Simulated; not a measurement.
The calculation used DFT PBE, scalar-relativistic, plane waves, PAW. Settings: cutoff 420 eV, Γ-centred meshes spaced at most about 0.3 Å⁻¹, and about 0.25 Å⁻¹ or finer for metals (2π included), Gaussian smearing. No spin polarisation in the final relaxations.

These are static total energies at zero pressure. All come from trial cells, and lower structures may exist.

Question: Which of these relaxed structures of Ca₃SiS is the lowest in energy?
A.

Space group P4/mmm (No. 123). a = 4.002 Å, b = 4.002 Å, c = 8.749 Å, α = 90.00°, β = 90.00°, γ = 90.00°
```tsv
atom	site	symmetry	x	y	z
Ca	1a	4/mmm	0.0000	0.0000	0.0000
Ca	2h	4mm	0.5000	0.5000	0.3185
Si	1c	4/mmm	0.5000	0.5000	0.0000
S	1b	4/mmm	0.0000	0.0000	0.5000
```

B.

Space group P4mm (No. 99). a = 5.517 Å, b = 5.517 Å, c = 5.824 Å, α = 90.00°, β = 90.00°, γ = 90.00°
```json
{"atom": "Ca", "site": "1b", "symmetry": "4mm", "x": "0.5000", "y": "0.5000", "z": "0.0997"}
{"atom": "Ca", "site": "2c", "symmetry": "2mm.", "x": "0.5000", "y": "0.0000", "z": "0.6714"}
{"atom": "Si", "site": "1b", "symmetry": "4mm", "x": "0.5000", "y": "0.5000", "z": "0.5756"}
{"atom": "S", "site": "1a", "symmetry": "4mm", "x": "0.0000", "y": "0.0000", "z": "0.8630"}
```

C.

Space group Pm (No. 6). a = 5.309 Å, b = 5.193 Å, c = 5.494 Å, α = 90.00°, β = 92.76°, γ = 90.00°
| atom | site | symmetry | x | y | z |
| --- | --- | --- | --- | --- | --- |
| Ca | 1b | m | 0.4857 | 0.5000 | 0.4247 |
| Ca | 1a | m | 0.5666 | 0.0000 | 0.9983 |
| Ca | 1a | m | 0.0009 | 0.0000 | 0.4538 |
| Si | 1b | m | 0.9467 | 0.5000 | 0.1112 |
| S | 1a | m | 0.5002 | 0.0000 | 0.5120 |

D.

Space group Pm-3m (No. 221). a = 5.233 Å, b = 5.233 Å, c = 5.233 Å, α = 90.00°, β = 90.00°, γ = 90.00°
| atom | site | symmetry | x | y | z |
| --- | --- | --- | --- | --- | --- |
| Ca | 3c | 4/mm.m | 0.5000 | 0.0000 | 0.5000 |
| Si | 1a | m-3m | 0.0000 | 0.0000 | 0.0000 |
| S | 1b | m-3m | 0.5000 | 0.5000 | 0.5000 |

Answer: C. It has space group Pm (No. 6); the next, D, with the antiperovskite type, space group Pm-3m (No. 221), lies 21 meV/atom higher. Counting S or Si atoms around Ca (for each partner element, those within 1.25 times its shortest distance or 1.15 times the sum of covalent radii, where it is the nearest in units of that sum or under 1.3; a plus sign parts groups by distance over the sum of covalent radii), the lowest has Ca 2+2 and the next has Ca 2+4.

Cells relaxed within their symmetry can be saddle points. The Pm cell of Ca3SiS came from shaking the Pm-3m one. Some candidate types were left out of the draw beforehand, so a known form may be missing.

Time and hardware: 4 of the runs behind this (PBE cell relaxation; inputs of 5 atoms) needed 16 to 67 s of wall time each, on one thread of Intel Xeon Platinum 8375C (Ice Lake). Launch command: `dft run input.yaml --threads 1 --pin off --max-ram 2560MiB --backend cpu --events-out ev --progress --plain --runs-dir out`. The hosts were shared, so the times are rough. The program was a development build.
